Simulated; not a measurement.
Here is an unrelaxed guess for TiAl5N6.

```cif
data_structure
_symmetry_space_group_name_H-M 'Pmmm'
_symmetry_Int_Tables_number 47
_cell_length_a 3.3115
_cell_length_b 4.6832
_cell_length_c 9.9346
_cell_angle_alpha 90.000
_cell_angle_beta 90.000
_cell_angle_gamma 90.000
_cell_volume 154.07
loop_
_atom_site_label
_atom_site_type_symbol
_atom_site_symmetry_multiplicity
_atom_site_Wyckoff_symbol
_atom_site_fract_x
_atom_site_fract_y
_atom_site_fract_z
_atom_site_occupancy
Ti1 Ti 1 a 0.00000 0.00000 0.00000 1
Al1 Al 2 t 0.50000 0.50000 0.16667 1
Al2 Al 2 q 0.00000 0.00000 0.33333 1
Al3 Al 1 h 0.50000 0.50000 0.50000 1
N1 N 2 r 0.00000 0.50000 0.33333 1
N2 N 1 d 0.50000 0.00000 0.50000 1
N3 N 2 s 0.50000 0.00000 0.83333 1
N4 N 1 e 0.00000 0.50000 0.00000 1
```

Computed with an electronic-structure code, DFT PBE, scalar-relativistic, plane waves, PAW. Plane waves to 420 eV, a k mesh through Γ of 6×4×2 on the computed 12-atom cell and Gaussian smearing (0.10 eV); collinear spin from starting moments 1.0 0.0 0.0 0.0 0.0 0.0 0.0 0.0 0.0 0.0 0.0 0.0 μB.

Formation energies are uncorrected and refer to the elements' standard structures at the same level (N₂ as a molecule).

Q: Estimate its pressure, forces and energy as it stands.

A: The pressure is -42.0 GPa (the mean over three directions, positive in compression), the largest force is 0.47 eV/Å, and the energy is −0.41 eV/atom against the elements. The shortest distance is 2.34 Å.

Q: How much does it gain on relaxing, and where does it end?

A: Relaxing gains about 0.79 eV/atom (the start's value is from the coarse mesh, so the gain is rough) in 15 ionic steps and ends at −1.20 eV/atom on the finer mesh. The symmetry stays Pmmm (No. 47). The volume per atom shrinks by 32.3 %, from 12.8 to 8.7 Å³. The shortest distance goes from 2.34 Å (Al–N and Ti–N) to 2.00 Å (Al–N). Conventional cell: a = 2.889 Å, b = 4.112 Å, c = 8.778 Å. Ti has 6 N at 2.06–2.14 Å, 2 Ti at 2.89 Å and 10 Al at 2.93–2.95 Å; Al on a site of symmetry mm2 is surrounded by 6 N at 2.03–2.09 Å, 8 Al at 2.88–3.02 Å and 4 Ti at 2.93 Å; N on a site of symmetry mm2 has 6 Al at 2.03–2.06 Å; 5 more sites not described.

The last run used a 14×10×4 mesh (in the run's order of axes) for its 12-atom cell and Gaussian smearing of 0.10 eV. The relaxation can't lower the symmetry of the start. A structure relaxed within its symmetry needn't be a true minimum. Another cell of TiAl5N6 relaxed alike, in P4/mmm, lies 22 meV/atom lower, so this cell isn't the stable form at this level.

Wall times with 12 atoms in the input, where recorded: PBE single point, 50 s; PBE cell relaxation (3 runs), 3.1 to 4.5 min each. They ran on one thread of Arm Neoverse V2. Launch command: `dft run input.yaml --threads 1 --pin off --max-ram 2560MiB --backend cpu --events-out ev --progress --plain --runs-dir out`. This isn't a like-for-like benchmark. The hosts were shared, and the program was a development build.
